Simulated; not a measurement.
The cell of Sr2ScPdC6N6 is invented: cyanide-bridged rock-salt net of two metals, 2 guest cations a cell (Fm-3m, No. 225). Lengths were set from tabulated atomic sizes, so they are only a guess.

Space group Fm-3m (No. 225). a = 10.444 Å, b = 10.444 Å, c = 10.444 Å, α = 90.00°, β = 90.00°, γ = 90.00°
| atom | site | symmetry | x | y | z |
| --- | --- | --- | --- | --- | --- |
| Sr | 8c | -43m | 0.2500 | 0.7500 | 0.7500 |
| Sc | 4a | m-3m | 0.0000 | 0.0000 | 0.0000 |
| Pd | 4b | m-3m | 0.5000 | 0.0000 | 0.0000 |
| C | 24e | 4m.m | 0.1936 | 0.0000 | 0.0000 |
| N | 24e | 4m.m | 0.3056 | 0.0000 | 0.0000 |

Level of theory: DFT PBE, scalar-relativistic, plane waves, PAW. Cutoff 420 eV, Gaussian smearing, Γ-centred meshes. Cell and atoms relax first on a coarse mesh and then on a finer one. In between, the cell is made exact in the group found at 0.06 Å. In metals the finer mesh still leaves noise of several meV/atom or more. The steps can't lower the symmetry of their start. Collinear spin is switched on along the way, since trial moments persisted in a coarse test.

A guess keeps its type if space group and coordination stay and the shape of the cell changes little (axis ratios within about 15 %, angles within 6°); the volume may change.

Question: Does it keep its structure type, or change into something else?

Answer: It keeps its type. The symmetry stays Fm-3m (No. 225). The volume per atom grows by 32.1 %, from 17.8 to 23.5 Å³. The shortest distance goes from 1.17 Å (C–N) to 1.18 Å (C–N). Counting neighbours within 15 % of an atom's shortest distance, the start has C 1, N 1, Pd 6, Sc 6, Sr 24 and the end C 1, N 1, Pd 6, Sc 6, Sr 24.

Energies over the elements count from the elements' standard structures at the same level (N₂ as a molecule), with no fitted energy shifts.

Question: At what energy does it end?

Answer: +0.37 eV/atom. It can't be a ground state, since the elements alone are lower.

The last run used collinear spin, a 6×6×6 mesh for its 16-atom cell and Gaussian smearing of 0.10 eV. The reference form of C is held partly by dispersion forces, which this level lacks. The magnetic state reached may not be the lowest. Symmetry constrained the relaxation, so the result can be a saddle point.

Wall-clock times with 16 atoms in the input, where recorded: PBE single point, 97 s; PBE cell relaxation (2 runs), 9.8 to 14 min each. They ran on one thread of Arm Neoverse N1. Launch command: `dft run input.yaml --threads 1 --pin off --max-ram 2560MiB --backend cpu --events-out ev --progress --plain --runs-dir out`. This isn't a like-for-like benchmark. The hosts were shared, and the program was a development build.
